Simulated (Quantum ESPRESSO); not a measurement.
# KF (Carobbiite): zone-centre phonons, part 2 of 4

Aim: the zone-centre modes of KF (Carobbiite).

Quantum ESPRESSO 7.5; DFT LDA, scalar-relativistic, plane waves, PseudoDojo norm-conserving pseudopotentials.

So far. Step 2 (A probe with smearing): A gap of 5.8 eV opens on this mesh, so the crystal is taken as an insulator; the start stands at -3.6 GPa. Step 4 (Ground state): The cell stands at -0.0070 GPa, close enough for phonons.

**5. Zone-centre response**

At q = 0 one unit cell holds all displacements; symmetry groups them into irreducible representations that are solved one by one. The response to a field gives ε∞ and the Born charges, which polar modes need.

ph.in

```
phonons
&INPUTPH
  prefix = 'x'
  outdir = './tmp'
  fildyn = 'g.dyn'
  tr2_ph = 1.0d-18
  epsil  = .true.
/
0.000000000000 0.000000000000 0.000000000000
```

Command:

```console
OMP_NUM_THREADS=1 mpirun -n 4 ph.x -nk 4 -in ph.in > ph.out
```

The program printed:

```text
[banners, grids, parts of the stress and lines that vanish by symmetry left out]
[banner, memory and clock lines left out]
Program PHONON v.7.5

     ./tmp/x.save/

     IMPORTANT: XC functional enforced from input :
     Exchange-correlation= PW
                           (   1   4   0   0   0   0   0)
     Any further DFT definition will be discarded
     Please, verify this is what you really want

     G-vector sticks info

     Reading collected, re-writing distributed wavefunctions in ./tmp/

     Number and degeneracy of irreps per q-point
       N         xq(1)         xq(2)         xq(3)   N irreps
       1   0.000000000   0.000000000   0.000000000       2
        3   3

     Calculation of q =    0.0000000   0.0000000   0.0000000

     phonons

     bravais-lattice index     =            0
     lattice parameter (alat)  =       6.8927  a.u.
     unit-cell volume          =     231.5513 (a.u.)^3
     number of atoms/cell      =            2
     number of atomic types    =            2
     kinetic-energy cut-off    =      92.0000  Ry
     charge density cut-off    =     368.0000  Ry
     convergence threshold     =      1.0E-18
     beta                      =       0.7000
     number of iterations used =            4
     Exchange-correlation= PW
                           (   1   4   0   0   0   0   0)

     celldm(1)=    6.89267  celldm(2)=    0.00000  celldm(3)=    0.00000
     celldm(4)=    0.00000  celldm(5)=    0.00000  celldm(6)=    0.00000

     crystal axes: (cart. coord. in units of alat)
               a(1) = ( -0.7071  0.0000  0.7071 )
               a(2) = (  0.0000  0.7071  0.7071 )
               a(3) = ( -0.7071  0.7071  0.0000 )

     reciprocal axes: (cart. coord. in units 2 pi/alat)
               b(1) = ( -0.7071 -0.7071  0.7071 )
               b(2) = (  0.7071  0.7071  0.7071 )
               b(3) = ( -0.7071  0.7071 -0.7071 )

     Atoms inside the unit cell:

     Cartesian axes

     site n.  atom      mass           positions (alat units)
        1  K      39.0983   tau(    1) = (    0.00000    0.00000    0.00000  )
        2  F      18.9984   tau(    2) = (   -0.70711    0.70711    0.70711  )

     Computing dynamical matrix for
                    q = (   0.0000000   0.0000000   0.0000000 )

     49 Sym.Ops. (with q -> -q+G )

     G cutoff =  442.8564  (  27581 G-vectors)     FFT grid: ( 45, 45, 45)
     number of k points=    29
                       cart. coord. in units 2pi/alat
        k(    1) = (   0.0000000   0.0000000   0.0000000), wk =   0.0039062
        k(    2) = (  -0.0883883   0.0883883  -0.0883883), wk =   0.0312500
        k(    3) = (  -0.1767767   0.1767767  -0.1767767), wk =   0.0312500
        [... further k-points left out ...]

     PseudoPot. # 1 for K  read from file:
     ./pseudo/K.upf
     Pseudo is Norm-conserving + core correction, Zval =  9.0
     Using radial grid of 2170 points,  6 beta functions with:
                l(1) =   0
                l(2) =   0
                l(3) =   1
                l(4) =   1
                l(5) =   2
                l(6) =   2

     PseudoPot. # 2 for F  read from file:
     ./pseudo/F.upf
     Pseudo is Norm-conserving + core correction, Zval =  7.0
     Using radial grid of  824 points,  5 beta functions with:
                l(1) =   0
                l(2) =   0
                l(3) =   1
                l(4) =   1
                l(5) =   2

     Mode symmetry, O_h (m-3m)  point group:

     Electric field:
     Dielectric constant
     Born effective charges as d Force / d E

     Atomic displacements:
     There are    2 irreducible representations

     Representation     1      3 modes -  To be done

     Representation     2      3 modes -  To be done

     Alpha used in Ewald sum =   2.8000

     Electric Fields Calculation

      iter #   1   av.it.:   6.4
      thresh= 1.000E-02 alpha_mix =  0.700 |ddv_scf|^2 =  3.016E-08

      iter #   2   av.it.:  12.5
      thresh= 1.737E-05 alpha_mix =  0.700 |ddv_scf|^2 =  4.776E-09

      iter #   3   av.it.:  12.2
      thresh= 6.911E-06 alpha_mix =  0.700 |ddv_scf|^2 =  3.207E-11

      iter #   4   av.it.:  12.1
      thresh= 5.663E-07 alpha_mix =  0.700 |ddv_scf|^2 =  1.199E-12

      iter #   5   av.it.:  11.6
      thresh= 1.095E-07 alpha_mix =  0.700 |ddv_scf|^2 =  1.642E-14

      iter #   6   av.it.:  12.3
      thresh= 1.281E-08 alpha_mix =  0.700 |ddv_scf|^2 =  1.422E-16

      iter #   7   av.it.:  11.6
      thresh= 1.192E-09 alpha_mix =  0.700 |ddv_scf|^2 =  6.124E-18

      iter #   8   av.it.:  11.8
      thresh= 2.475E-10 alpha_mix =  0.700 |ddv_scf|^2 =  8.464E-21

     End of electric fields calculation

          Dielectric constant in cartesian axis

          (       2.095340311       0.000000000      -0.000000000 )
          (       0.000000000       2.095340311      -0.000000000 )
          (      -0.000000000      -0.000000000       2.095340311 )

          Effective charges (d Force / dE) in cartesian axis without acoustic sum rule applied (asr)

           atom    1  K     Mean Z*:        1.15083
      Ex  (        1.15083       -0.00000       -0.00000 )
      Ey  (       -0.00000        1.15083        0.00000 )
      Ez  (       -0.00000        0.00000        1.15083 )
           atom    2  F     Mean Z*:       -1.15090
      Ex  (       -1.15090        0.00000       -0.00000 )
      Ey  (        0.00000       -1.15090        0.00000 )
      Ez  (       -0.00000        0.00000       -1.15090 )

          Effective charges Sum: Mean:       -0.00007
             -0.00007       -0.00000       -0.00000
             -0.00000       -0.00007        0.00000
             -0.00000        0.00000       -0.00007

          Effective charges (d Force / dE) in cartesian axis with asr applied:
           atom    1  K     Mean Z*:        1.15086
      E*x (        1.15086       -0.00000       -0.00000 )
      E*y (       -0.00000        1.15086        0.00000 )
      E*z (       -0.00000        0.00000        1.15086 )
           atom    2  F     Mean Z*:       -1.15086
      E*x (       -1.15086        0.00000        0.00000 )
      E*y (        0.00000       -1.15086       -0.00000 )
      E*z (        0.00000       -0.00000       -1.15086 )

     Representation #   1 modes #   1   2   3

     Self-consistent Calculation

      iter #   1   av.it.:   7.1
      thresh= 1.000E-02 alpha_mix =  0.700 |ddv_scf|^2 =  7.087E-07

      iter #   2   av.it.:  12.4
      thresh= 8.419E-05 alpha_mix =  0.700 |ddv_scf|^2 =  7.149E-09

      iter #   3   av.it.:  12.9
      thresh= 8.455E-06 alpha_mix =  0.700 |ddv_scf|^2 =  5.807E-10

      iter #   4   av.it.:  12.6
      thresh= 2.410E-06 alpha_mix =  0.700 |ddv_scf|^2 =  5.971E-12

      iter #   5   av.it.:  12.7
      thresh= 2.443E-07 alpha_mix =  0.700 |ddv_scf|^2 =  1.280E-13

      iter #   6   av.it.:  12.4
      thresh= 3.578E-08 alpha_mix =  0.700 |ddv_scf|^2 =  3.901E-16

      iter #   7   av.it.:  12.0
      thresh= 1.975E-09 alpha_mix =  0.700 |ddv_scf|^2 =  2.022E-17

      iter #   8   av.it.:  12.2
      thresh= 4.497E-10 alpha_mix =  0.700 |ddv_scf|^2 =  4.971E-20

     End of self-consistent calculation

     Convergence has been achieved

     Representation #   2 modes #   4   5   6

     Self-consistent Calculation

      iter #   1   av.it.:   7.0
      thresh= 1.000E-02 alpha_mix =  0.700 |ddv_scf|^2 =  5.941E-07

      iter #   2   av.it.:  12.4
      thresh= 7.708E-05 alpha_mix =  0.700 |ddv_scf|^2 =  7.181E-08

      iter #   3   av.it.:  12.1
      thresh= 2.680E-05 alpha_mix =  0.700 |ddv_scf|^2 =  7.790E-10

      iter #   4   av.it.:  11.9
      thresh= 2.791E-06 alpha_mix =  0.700 |ddv_scf|^2 =  1.059E-12

      iter #   5   av.it.:  12.5
      thresh= 1.029E-07 alpha_mix =  0.700 |ddv_scf|^2 =  2.054E-14

      iter #   6   av.it.:  12.0
      thresh= 1.433E-08 alpha_mix =  0.700 |ddv_scf|^2 =  1.165E-16

      iter #   7   av.it.:  12.9
      thresh= 1.080E-09 alpha_mix =  0.700 |ddv_scf|^2 =  7.745E-19

     End of self-consistent calculation

     Convergence has been achieved

     Number of q in the star =    1
     List of q in the star:
          1   0.000000000   0.000000000   0.000000000

          Dielectric constant in cartesian axis

          (       2.095340311       0.000000000      -0.000000000 )
          (       0.000000000       2.095340311      -0.000000000 )
          (      -0.000000000      -0.000000000       2.095340311 )

          Effective charges (d Force / dE) in cartesian axis without acoustic sum rule applied (asr)

           atom    1  K     Mean Z*:        1.15083
      Ex  (        1.15083       -0.00000       -0.00000 )
      Ey  (       -0.00000        1.15083        0.00000 )
      Ez  (       -0.00000        0.00000        1.15083 )
           atom    2  F     Mean Z*:       -1.15090
      Ex  (       -1.15090        0.00000       -0.00000 )
      Ey  (        0.00000       -1.15090        0.00000 )
      Ez  (       -0.00000        0.00000       -1.15090 )

          Effective charges Sum: Mean:       -0.00007
             -0.00007       -0.00000       -0.00000
             -0.00000       -0.00007        0.00000
             -0.00000        0.00000       -0.00007

          Effective charges (d Force / dE) in cartesian axis with asr applied:
           atom    1  K     Mean Z*:        1.15086
      E*x (        1.15086       -0.00000       -0.00000 )
      E*y (       -0.00000        1.15086        0.00000 )
      E*z (       -0.00000        0.00000        1.15086 )
           atom    2  F     Mean Z*:       -1.15086
      E*x (       -1.15086        0.00000        0.00000 )
      E*y (        0.00000       -1.15086       -0.00000 )
      E*z (        0.00000       -0.00000       -1.15086 )

     Diagonalizing the dynamical matrix

     q = (    0.000000000   0.000000000   0.000000000 )

 **************************************************************************
     freq (    1) =      -0.106312 [THz] =      -3.546190 [cm-1]
     freq (    2) =      -0.106312 [THz] =      -3.546190 [cm-1]
     freq (    3) =      -0.106312 [THz] =      -3.546190 [cm-1]
     freq (    4) =       6.324566 [THz] =     210.964802 [cm-1]
     freq (    5) =       6.324566 [THz] =     210.964802 [cm-1]
     freq (    6) =       6.324566 [THz] =     210.964802 [cm-1]
 **************************************************************************

     Mode symmetry, O_h (m-3m)  point group:

     freq (   1-   3) =         -3.5  [cm-1]   --> T_1u G_15  G_4- I
     freq (   4-   6) =        211.0  [cm-1]   --> T_1u G_15  G_4- I
```

Run time: 79 s. Hardware: 4 MPI ranks of Intel Xeon Platinum 8559C (Emerald Rapids), shared host.

Read from the output:

| Quantity | Value |
| --- | --- |
| miss of the charge sum rule | 7.00e-5 e |
| largest acoustic frequency at the zone centre before the sum rule | -3.55 cm⁻¹ |
| highest optical zone-centre mode (no LO-TO term) | 211.0 cm⁻¹ |
| lowest optical zone-centre mode | 211.0 cm⁻¹ |
| mean high-frequency dielectric constant | 2.095 |
| largest Born charge in size (third of the trace) | 1.151 e |

Born charge (rows field, columns displacement), before the sum rule (e), principal values of the symmetric part by kind of site:

```
atom  atoms with these values    low  middle   high   mean
  K1                        1   1.15    1.15   1.15   1.15
  F2                        1  -1.15   -1.15  -1.15  -1.15
```

In full for K1:

```
1.15 0.00 0.00
0.00 1.15 0.00
0.00 0.00 1.15
```

High-frequency dielectric tensor:

```
2.10 0.00 0.00
0.00 2.10 0.00
0.00 0.00 2.10
```

The acoustic modes at Γ come out as far as 3.5 cm⁻¹ from zero, where they should vanish, a small numerical error; the Born charges miss their sum rule by 7.0e-5 e, which is good.

**6. Zone-centre analysis**

A rigid shift of the crystal must cost nothing, but grids and finite bases break this; the acoustic sum rule is imposed before the matrix is diagonalised again. With Born charges the intensities follow, and the static dielectric tensor.

dynmat.in

```
&INPUT
  fildyn = 'g.dyn'
  asr    = 'simple'
  fileig = 'dynmat.eig'
  lperm  = .true.
/
```

Command:

```console
dynmat.x -in dynmat.in > dynmat.out
```

The program printed:

```text
[banner, memory and clock lines left out]
Program DYNMAT v.7.5

     Reading Dynamical Matrix from file g.dyn
     ...Force constants read
     ...epsilon and Z* read
     A direction for q was not specified:TO-LO splitting will be absent

     Polarizability (A^3 units)
     multiply by 0.732540 for Clausius-Mossotti correction
         2.990817    0.000000   -0.000000
         0.000000    2.990817   -0.000000
        -0.000000   -0.000000    2.990817

     IR activities are in (D/A)^2/amu units

# mode   [cm-1]    [THz]      IR
    1      0.00    0.0000    0.0000
    2      0.00    0.0000    0.0000
    3      0.00    0.0000    0.0000
    4    211.00    6.3255    2.3900
    5    211.00    6.3255    2.3900
    6    211.00    6.3255    2.3900

Electronic dielectric permittivity tensor (relative, adimensional)
         2.095340    0.000000   -0.000000
         0.000000    2.095340   -0.000000
        -0.000000   -0.000000    2.095340

 ... with zone-center polar mode contributions
         5.432287    0.000000    0.000000
         0.000000    5.432287    0.000000
         0.000000    0.000000    5.432287
```

It took 0.71 s on 1 thread.

Read from the output:

```yaml
highest_optical_zone_centre_mode_no_lo_to_term: 211 cm⁻¹
lowest_optical_zone_centre_mode: 211 cm⁻¹
mean_static_dielectric_constant: 5.432
```

Unit eigenvectors of the mass-weighted matrix after the sum rule; no LO-TO term. The modes at Γ (shares of kinetic energy by element, %):

| mode | frequency (cm⁻¹) | symmetry | K % | F % |
| --- | --- | --- | --- | --- |
| 1 | 0.0 | acoustic | 67 | 33 |
| 2 | 0.0 | acoustic | 67 | 33 |
| 3 | 0.0 | acoustic | 67 | 33 |
| 4 | 211.0 | T1u | 33 | 67 |
| 5 | 211.0 | T1u | 33 | 67 |
| 6 | 211.0 | T1u | 33 | 67 |

Displacements in mode 5 (211.0 cm⁻¹), the largest set to 1:
```
K1   0.00  0.00 -0.49
F2   0.00  0.00  1.00
```

Degenerate modes summed, no LO-TO term. Lines of the infrared spectrum (strongest = 100):

| position (cm⁻¹) | lines merged | label | IR intensity, relative |
| --- | --- | --- | --- |
| 211 | 3 | T1u | 100 |

Static dielectric tensor (ions relaxed, fixed cell):

```
5.43 0.00 0.00
0.00 5.43 0.00
0.00 0.00 5.43
```

The rule moves no optical mode by more than 0.1 cm⁻¹.

**7. The LO-TO splitting (1 0 0)**

A longitudinal polar mode sets up a macroscopic field that stiffens it; the term hangs on the direction from which q goes to zero.

dynmat.in

```
&INPUT
  fildyn = 'g.dyn'
  asr    = 'simple'
  fileig = 'dynmat.eig'
  q(1)   = 1.0
  q(2)   = 0.0
  q(3)   = 0.0
/
```

Command:

```console
dynmat.x -in dynmat.in > dynmat.out
```

The program printed:

```text
[banner, memory and clock lines left out]
Program DYNMAT v.7.5

     Reading Dynamical Matrix from file g.dyn
     ...Force constants read
     ...epsilon and Z* read

     Polarizability (A^3 units)
     multiply by 0.732540 for Clausius-Mossotti correction
         2.990817    0.000000   -0.000000
         0.000000    2.990817   -0.000000
        -0.000000   -0.000000    2.990817

     IR activities are in (D/A)^2/amu units

# mode   [cm-1]    [THz]      IR
    1      0.00    0.0000    0.0000
    2      0.00    0.0000    0.0000
    3      0.00    0.0000    0.0000
    4    211.00    6.3255    2.3900
    5    211.00    6.3255    2.3900
    6    339.73   10.1849    2.3900
```

Wall time 0.69 s (1 thread).

Numbers from this step:

| Item | Value |
| --- | --- |
| highest mode moved by the LO-TO term | 339.7 cm⁻¹ |

Zone-centre frequencies as printed; negative means imaginary. Modes:

```csv
mode,frequency (cm⁻¹)
1,0
2,0
3,0
4,211
5,211
6,339.7
```

The field moves one mode, from 211 to 340 cm⁻¹; the others stay.

**8. Ground state, volume × 0.94**

Bonds stiffen under compression, so frequencies follow the volume; the atoms are not relaxed anew.

scf.in

```
&CONTROL
  calculation = 'scf'
  prefix      = 'x'
  outdir      = './tmp'
  pseudo_dir  = './pseudo'
  tprnfor     = .true.
  tstress     = .true.
/
&SYSTEM
  ibrav       = 0
  nat         = 2
  ntyp        = 2
  ecutwfc     = 92.0
  occupations = 'fixed'
  nbnd        = 10
/
&ELECTRONS
  conv_thr         = 1.0d-12
  mixing_beta      = 0.7
  electron_maxstep = 100
/
ATOMIC_SPECIES
 K      39.0983  K.upf
 F      18.9984  F.upf
CELL_PARAMETERS angstrom
    -2.526481710    0.000000000    2.526481710
     0.000000000    2.526481710    2.526481710
    -2.526481710    2.526481710    0.000000000
ATOMIC_POSITIONS crystal
 K      0.000000000   0.000000000   0.000000000
 F      0.500000000   0.500000000   0.500000000
K_POINTS automatic
 8 8 8 0 0 0
```

Command:

```console
OMP_NUM_THREADS=1 mpirun -n 4 pw.x -nk 4 -in scf.in > scf.out
```

The program printed:

```text
[banners, grids, parts of the stress and lines that vanish by symmetry left out]
[banner, memory and clock lines left out]
Program PWSCF v.7.5

[...]
kinetic-energy cutoff     =      92.0000  Ry
     charge density cutoff     =     368.0000  Ry
     scf convergence threshold =      1.0E-12
[...]
Exchange-correlation= SLA  PW   NOGX NOGC
                           (   1   4   0   0   0   0   0)
[...]
48 Sym. Ops., with inversion, found
[...]
number of k points=    29
[...]
End of self-consistent calculation
[...]
highest occupied, lowest unoccupied level (ev):     2.4114    9.1731
!    total energy              =    -109.23158031 Ry
[...]
convergence has been achieved in  12 iterations
[...]
atom    1 type  1   force =    -0.00000000    0.00000000   -0.00000000
     atom    2 type  2   force =     0.00000000    0.00000000    0.00000000
     Total force =     0.000000     Total SCF correction =     0.000000
[...]
total   stress  (Ry/bohr**3)                   (kbar)     P=       31.66
[...]
XML data file, charge density, pseudopotentials, collected wavefunctions
```

Elapsed: 5.6 s, on 4 MPI ranks; 21 s of CPU time.

This step gave:

* volume per atom: 16.13 Å³
* pressure: 3.166 GPa
* gap on the k-mesh: 6.762 eV

(Part 2 of 4 ends here.)

[Host names and launcher messages were left out of these logs when they were recorded.]

[Logs are printed without paths, hosts, clocks, repeated set-up lines and the standing remarks that a program may print on its own settings, such as how far it seeks lower states.]

[Hosts, paths, dates, database ids (printed as entryN), source tags and the programs' standing remarks are cut or masked in the printed files.]
